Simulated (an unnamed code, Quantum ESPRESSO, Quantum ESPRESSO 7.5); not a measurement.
# Band edges of graphene, 1 layer under strain

Aim: band edges, gap and stiffness of graphene, 1 layer under biaxial strain.

Method: plane-wave DFT, PBE, GBRV ultrasoft pseudopotentials (geometry by the unnamed code with PAW datasets; geometry under PBE), in Quantum ESPRESSO 7.5.

**1. Starting point**

The cell holds 2 atoms: 2 C. Cell: a = 2.467 Å, b = 2.467 Å, c = 15.000 Å, α = 90.0°, β = 90.0°, γ = 120.0°. It derives from C. Vacuum lies along c.

**2. Geometry from the unnamed code**

A relaxation in the unnamed code fixes the structure of this slab for the runs on it.

Contents of input.yaml:

```yaml
crystal:
  lattice:
    - [2.467, 0.0, 0.0]
    - [-1.2335, 2.1364846711, 0.0]
    - [0.0, 0.0, 15.0]
  atoms:
    - { symbol: C, position: [0.6666666667, 0.3333333333, 0.5] }
    - { symbol: C, position: [0.3333333333, 0.6666666667, 0.5] }
kpoints:
  mp_grid: { grid: [12, 12, 1] }
hamiltonian:
  xc: pbe
scf:
  occupations: { method: fermi_dirac, width: 0.05 }
  convergence: { dr2_threshold: 1.0e-08 }
efield:
  axis: 3
  dipole_correction: true
  ramp_position: 0.97
  ramp_width: 0.04
relax:
  f_tol: 0.01
  cell: { fix: [c, alpha, beta] }
output:
  write_potential: true
  write_density: true
  volumetric_format: npy
```

On the command line:

```sh
> dft run input.yaml --threads 2 --pin off --max-ram 4096MiB --backend cpu --events-out ev --progress --plain --runs-dir out
```

Numbers of over 12 decimals in the logs are rounded to 6 here.

Output:

```text
Warning: relax.cell: scf.convergence.dr2_threshold = 1e-8 eV is looser than the 2e-10 eV advised for a relaxation that steers and ends on the stress (1e-10 eV for each atom of the cell: 2). What an SCF threshold leaves in a stress goes as its square root, and in the free energy as the threshold itself, and one threshold admits the most on a small cell: [figures from the program's tests cut] Set scf.convergence.dr2_threshold to 2e-10 eV or tighter. The threshold is an SCF's pass mark: one that does not reach it within its budget of iterations ends unconverged, or closes short of it on a stop that the run arms, and scf.convergence.dr2_threshold's page says what that costs each kind of run
Engine: dft, aarch64-unknown-linux-gnu
Pseudopotentials: kind: paw
Pseudopotential: C, paw, valence charge 4, recommended cutoff 420 eV (normal), C.paw
Functional definition: PBE
  parameter kappa = 0.804
  parameter beta = 0.066725
  exchange = pbe_x(kappa = kappa, mu = beta*pi^2/3)
  correlation = pbe_c(beta = beta)
Crystal: 2 atoms, lattice volume = 79.061 Å³
Basis set: ecut = 420 eV, 1485 PW (Γ), exchange–correlation on 36×36×216 points (8 copies of the dense FFT grid, shifted against one another)
Bands: 8, of which v1, the nominal top of the filled ones, is band 4 counted from 1 (3 counted from 0)
Symmetry: 12 space group operations
k-points: 19 of 144
Non-local potential: C, projectors of the file, l = 0: 2, l = 1: 2, l = 2: 1
PAW form: soft (Blöchl's): semilocal exchange-correlation on the pseudo side does not see the compensation charge
PAW one-centre angular grid: C, 110 points (default); XC on 64 Gauss nodes
Initial density: superposition of atomic densities (neutral atoms: chi_scale 0, normalization atom), corrected by the library's trained network
Initial wavefunctions: pseudopotential atomic-orbital guess
Functional: x = pbe(κ = 0.804, μ = 0.219515), c = pbe(β = 0.066725)
SCF iter   1: F=—  HF=-501.879913 eV  |F-HF|=—  |Δ(HF+E_count)|=         —  Δρ=1.99e-3  dr2=2.78e-3  ethr=1.77e-3  p=0.000 e·Å  D=2.37e-4 V/Å  ΔV_dip=-0.00 eV  dr2_dipole=2.49e-8  V_vac-E_F(+/−)=4.35/4.36 eV  ⟨swp⟩=5.6  Hψ=1158  notcnv=0
efield: sawtooth ramp at fractional position 0.9700 (set: `efield.ramp_position`, or a place that a band, a saddle search or an elastic batch's reference lends), width 0.0400; the density the first Hamiltonian is built on has a dipole p = 0.000 e·Å; the dipole correction subtracts the counter field D = 2.37e-4 V/Å, which shifts the + side's vacuum level by -0.00 eV against the − side's; the planar-averaged density in the ramp window peaks in size at 5.2e-5 e/Å³
preconditioner: auto → LDOS  [metal: Δε(μ)=0.000 eV  Ē_g=16.339 eV  σ=0.050 eV  W_gap=0.00  n_scr=8 (ndim 8)  ℏωp=11.8 eV  f_vac=0.732  D(μ)=0.28/eV (n_scr^D=2)  β→1.0]
SCF iter   2: F=—  HF=-501.879868 eV  |F-HF|=—  |Δ(HF+E_count)|=   4.49e-5  Δρ=4.05e-4  dr2=9.70e-5  ethr=3.47e-5  p=-0.000 e·Å  D=-3.31e-5 V/Å  ΔV_dip=0.00 eV  dr2_dipole=3.37e-9  V_vac-E_F(+/−)=4.23/4.23 eV  ⟨swp⟩=3.5  Hψ=505  notcnv=0
SCF iter   3: F=—  HF=-501.879928 eV  |F-HF|=—  |Δ(HF+E_count)|=   5.96e-5  Δρ=5.59e-5  dr2=1.86e-6  ethr=1.21e-6  p=0.000 e·Å  D=1.72e-5 V/Å  ΔV_dip=-0.00 eV  dr2_dipole=7.67e-10  V_vac-E_F(+/−)=4.25/4.25 eV  ⟨swp⟩=2.1  Hψ=305  notcnv=0
SCF iter   4: F=—  HF=-501.879931 eV  |F-HF|=—  |Δ(HF+E_count)|=   3.17e-6  Δρ=5.11e-6  dr2=1.15e-8  ethr=2.32e-8  p=-0.000 e·Å  D=-8.77e-6 V/Å  ΔV_dip=0.00 eV  dr2_dipole=3.25e-10  V_vac-E_F(+/−)=4.25/4.25 eV  ⟨swp⟩=2.3  Hψ=295  notcnv=0
iter 5 did not close the SCF: its close was put off for the readings that it lacked (scf_convergence_deferred on its scf_iter line)
SCF iter   5: F=-501.879931 eV  HF=-501.879931 eV  |F-HF|=8.89e-9  |Δ(HF+E_count)|=   1.37e-7  Δρ=1.11e-6  dr2=1.11e-9  ethr=1.44e-10  p=0.000 e·Å  D=6.56e-6 V/Å  ΔV_dip=-0.00 eV  dr2_dipole=1.15e-10  V_vac-E_F(+/−)=4.25/4.25 eV  ⟨swp⟩=2.6  Hψ=252  notcnv=0
SCF iter   6: F=-501.879931 eV  HF=-501.879931 eV  |F-HF|=8.46e-10  |Δ(HF+E_count)|=   8.56e-9  Δρ=3.42e-7  dr2=1.68e-10  ethr=1.38e-11  p=-0.000 e·Å  D=-1.78e-6 V/Å  ΔV_dip=0.00 eV  dr2_dipole=2.08e-11  V_vac-E_F(+/−)=4.25/4.25 eV  ⟨swp⟩=5.9  Hψ=784  notcnv=0
SCF 1 converged in 6 iterations: F = -501.879931 eV  dr2 = 1.68e-10
  greatest PAW one-centre occupation: 0.672 electrons in one spin orbital (limit 2), on the C atom at site 1 (counted from 0), in its partial waves of l = 0
relax step   1: F+E_penalty+E_count = -501.87993137 eV  Δ(F+E_penalty+E_count) = +0.000e0 eV  max|allowed force component| = 2.961e-16 eV/Å  Δτ_max = 0.0000 Å  P = -0.026 GPa  Ω = 79.061 Å³  fix = [c, alpha, beta]  reactions: c +0.005 GPa  (6 SCF iters, accepted)
Initial density: handed on by an earlier stage of this run
Initial wavefunctions: pseudopotential atomic-orbital guess (no wavefunctions were taken with the density)
iter 1 solved again at ethr=1.18e-7 eV; its pass at ethr=3.10e-3 eV (dr2=9.45e-6 eV) is discarded
SCF iter   1: F=—  HF=-501.879923 eV  |F-HF|=—  |Δ(HF+E_count)|=         —  Δρ=3.98e-7  dr2=1.71e-10  ethr=1.18e-7  p=-0.000 e·Å  D=-1.78e-6 V/Å  ΔV_dip=0.00 eV  dr2_dipole=2.10e-11  V_vac-E_F(+/−)=4.25/4.25 eV  ⟨swp⟩=3.2  Hψ=1650  notcnv=0
efield: sawtooth ramp at fractional position 0.9700 (set: `efield.ramp_position`, or a place that a band, a saddle search or an elastic batch's reference lends), width 0.0400; the density the first Hamiltonian is built on has a dipole p = -0.000 e·Å; the dipole correction subtracts the counter field D = -1.78e-6 V/Å, which shifts the + side's vacuum level by +0.00 eV against the − side's; the planar-averaged density in the ramp window peaks in size at 7.4e-8 e/Å³
eigensolver tolerance schedule: the retry pair's looser diagonalisation over-reported the residual by 55177.18 of it (diagonalisation noise at an unbounded share of the residual, at the tolerance the schedule requests for it); recorded, not acted on — ethr = c·dr2/N_el stays at c = 1.0e-1
preconditioner: auto → LDOS  [metal: Δε(μ)=0.000 eV  Ē_g=16.291 eV  σ=0.050 eV  W_gap=0.00  n_scr=8 (ndim 8)  ℏωp=11.8 eV  f_vac=0.736  D(μ)=0.28/eV (n_scr^D=2)  β→1.0]
SCF iter   2: F=-501.879931 eV  HF=-501.879931 eV  |F-HF|=3.75e-10  |Δ(HF+E_count)|=   8.01e-6  Δρ=3.39e-7  dr2=1.12e-10  ethr=2.14e-12  p=0.000 e·Å  D=2.64e-6 V/Å  ΔV_dip=-0.00 eV  dr2_dipole=1.28e-11  V_vac-E_F(+/−)=4.25/4.25 eV  ⟨swp⟩=12.2  Hψ=1164  notcnv=0
SCF 2 converged in 2 iterations: F = -501.879931 eV  dr2 = 1.12e-10
relax step   2: F+E_penalty+E_count = -501.87993137 eV  Δ(F+E_penalty+E_count) = -4.127e-11 eV  max|allowed force component| = 2.961e-16 eV/Å  Δτ_max = 0.0000 Å  P = -0.026 GPa  Ω = 79.061 Å³  fix = [c, alpha, beta]  reactions: c +0.005 GPa  stress off target by 4.21e-2 GPa on what of the cell is left free  SCF on the basis re-selected at this cell (its energy is not comparable with the rows above)  (2 SCF iters)
basis re-selected at this cell: Δ(F+E_penalty+E_count) = -4.127e-11 eV, ΔP = -0.000 GPa vs the last step (what re-selecting the basis moved, of the pressure what is left beyond the Pulay correction that the steps carried, after the strain that the cell walked since its last selection, with what the two solves' SCF thresholds leave and, on support functions, any second-order correction that the steps lacked; it is no  [...]
WARN: The input density's exchange-correlation potential varies sharply where the density is thin. Do not read a vacuum level from v_tot or v_xc, or from such a field of the output density. On a cell that repeats whose density bears no net charge and no dipole along the vacuum's axis use v_es (v_loc + v_h of the components); under efield.dipole_correction with no amplitude use v_es + v_field, which holds any external [...]
SCF converged after 2 iterations
Free energy (F): -501.879931 eV
Harris-Foulkes:  -501.879931 eV  (|F-HF|=3.75e-10)
Internal energy: -501.878006 eV  (E = F + TS)
E sigma→0 (E₀):  -501.878969 eV
Entropy (-TS):   -0.001925 eV (-0.963 meV/atom)
Fermi energy:    -1.731861 eV
Dipole field:    D = -0.000005 V/Å  (p = -0.000002 e·Å, saw-weighted, corrected)
Work function:   Φ+ = 4.2480 eV   Φ− = 4.2479 eV
Levels:          The Fermi level and band energies are counted from a zero that moves with the ramp; work functions are not
--- Per-component energies (eV) ---
  E_band       = -87.013903
  E_kinetic    = 181.572674
  E_local      = -2367.503017  (includes V_loc(G=0)·N_el)
  E_nonlocal   = 54.559204
  E_hartree    = 1088.333341
  E_xc         = -95.903923
  E_vxc        = -118.719340  (∫ρ·V_xc dr)
  E_paw        = -198.673921  (= ΣΔE_a)
  E_vpaw       = -13.590031  (= ΣTr[D̂ρ^β])
  E_aug_tail   = 0.000015  (compensation charges beyond the density's cutoff)
  E_efield     = 0.000000  (sawtooth field / dipole correction)
  E_vefield    = 0.000006  (∫n·V_field dr)
  E_ewald      = 835.737621
  E_smearing   = -0.001925  (= −TS)
  E_closure    = -0.000000  (closes the sum)
  Σ components = -501.879931   (vs F -501.879931, Δ=0.00e0)
--- Forces (eV/Å), atoms counted from 1 ---
  atom   1  C     -0.00000000     0.00000000     0.00001337
  atom   2  C      0.00000000    -0.00000000     0.00001337
  max |Σ_I F_I| component: 2.67e-5 eV/Å
--- Stress (GPa, compression-positive) ---
       -0.042106       0.000000       0.000000
        0.000000      -0.042106       0.000000
       -0.000000       0.000000       0.005307
  P = ⅓ Tr σ = -0.0263 GPa (-0.263 kbar)
--- Band table (eV; the first three rows and the last of 19) ---
  k-point 0: bands = ["-21.2451", "-9.3448", "-4.7807", "-4.7807", "1.5179", "2.4145", "2.9573", "4.8144"]
  k-point 1: bands = ["-21.0814", "-9.1490", "-5.4324", "-5.1192", "1.7405", "2.6390", "3.1840", "5.0374"]
  k-point 2: bands = ["-20.5920", "-8.5667", "-7.0703", "-5.9121", "2.4085", "3.3110", "3.8640", "5.7032"]
  k-point 18: bands = ["-14.3343", "-14.3343", "-12.2923", "-1.7319", "-1.7319", "8.8805", "11.1309", "11.1309"]
--- Relaxed structure (1 steps of the walk, 1 accepted, 1 SCFs on fresh bases) ---
  F+E_penalty+E_count = -501.87993137 eV   max|allowed force component| = 2.961e-16 eV/Å   (the final SCF, on the basis selected at the relaxed cell)
  cell:  # Å, volume = 79.0606 Å³
    - [2.467000, 0.0, 0.0]
    - [-1.233500, 2.136485, 0.0]
    - [0.0, 0.0, 15.0]
  atoms:
    - { symbol: C, position: [0.666667, 0.333333, 0.5] }
    - { symbol: C, position: [0.333333, 0.666667, 0.5] }
```

Run time: 1.2 s. Hardware: 2 threads of Arm Neoverse V2, shared host; peak memory 0.37 GiB.

Little changed from the start: no atom moved by 0.005 Å and no cell edge by 0.1 %.

This step gave:

| Quantity | Value |
| --- | --- |
| free energy | -501.8799 eV |
| energy at zero smearing | -501.8790 eV |
| smearing term TS | 0.001925 eV |
| Fermi energy | -1.732 eV |
| symmetry operations | 12 |
| work function of the upper face | 4.248 eV |
| work function of the lower face | 4.248 eV |
| dipole along the normal | -2.18e-6 e·Å |

[end of part 1 of 2]

[Logs are printed without paths, hosts, clocks, repeated set-up lines and the standing remarks that a program may print on its own settings, such as how far it seeks lower states.]

[Hosts, paths, dates, database ids (printed as entryN), source tags and the programs' standing remarks are cut or masked in the printed files.]

[Maps of the electrostatic potential energy from the unnamed code leave out the sawtooth potential of an applied field or a dipole correction, so their vacuum need not be flat; planar profiles and work functions include it.]
